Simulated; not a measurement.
Method: DFT PBE, scalar-relativistic, plane waves, PAW. Settings: cutoff 420 eV, Γ-centred meshes spaced at most about 0.3 Å⁻¹ (2π included), Gaussian smearing. No spin polarisation in the final relaxations.

Temperature and zero-point effects are left out.

Compare these two cells of Al5InN6, each relaxed at this level.

A.

```xyz
12
Lattice="3.1848 0.0000 0.0000 0.0000 3.1848 0.0000 0.0000 0.0000 13.5460" Properties=species:S:1:pos:R:3 pbc="T T T"
Al    0.0000    0.0000   11.4010
Al    1.5924    1.5924    0.0000
Al    0.0000    0.0000    2.1450
Al    1.5924    1.5924    4.2929
Al    1.5924    1.5924    9.2531
In    0.0000    0.0000    6.7730
N     1.5924    0.0000    1.0725
N     0.0000    1.5924    3.2179
N     1.5924    0.0000    5.3398
N     0.0000    1.5924    8.2061
N     1.5924    0.0000   10.3281
N     0.0000    1.5924   12.4735
```

B.

```xyz
12
Lattice="2.9870 0.0000 0.0000 0.0000 2.9870 0.0000 0.0000 0.0000 12.6168" Properties=species:S:1:pos:R:3 pbc="T T T"
Al    0.0000    0.0000   10.2803
Al    0.0000    0.0000    2.3366
Al    1.4935    1.4935    4.3304
Al    0.0000    0.0000    6.3084
Al    1.4935    1.4935    8.2864
In    1.4935    1.4935    0.0000
N     0.0000    0.0000    0.0000
N     1.4935    1.4935    2.3474
N     0.0000    0.0000    4.3252
N     1.4935    1.4935    6.3084
N     0.0000    0.0000    8.2916
N     1.4935    1.4935   10.2695
```

**Question.** Which form is favoured at zero pressure, and by what margin per atom?

**Answer.** A is lower, by 260 meV/atom. A has Al and In ordered on zinc blende sites, space group P-4m2 (No. 115), 11.4 Å³/atom and a gap of 2.18 eV on its mesh; B has Al and In ordered on rock salt sites, space group P4/mmm (No. 123), 9.4 Å³/atom and a gap of 2.15 eV. Counting N atoms around Al and In (those within 1.25 times the shortest such distance or 1.15 times the sum of covalent radii; a plus sign parts nearer from farther groups; a slash parts the counts of unlike sites), A has Al 4, In 4 and B has Al 5+1/6, In 4+2. The lower one is the more open, so pressure narrows the difference. Both come from invented guesses.

Kohn–Sham gaps at this level usually fall short of measured ones. Cells relaxed within their symmetry can be saddle points.

Run times: of two of the runs behind this (PBE cell relaxation; inputs of 12 atoms), the shorter needed 38 s of wall time and the longer 77 s, on one thread of Arm Neoverse V1. Launch command: `dft run input.yaml --threads 1 --pin off --max-ram 2560MiB --backend cpu --events-out ev --progress --plain --runs-dir out`. The hosts were shared, and the program was a development build.
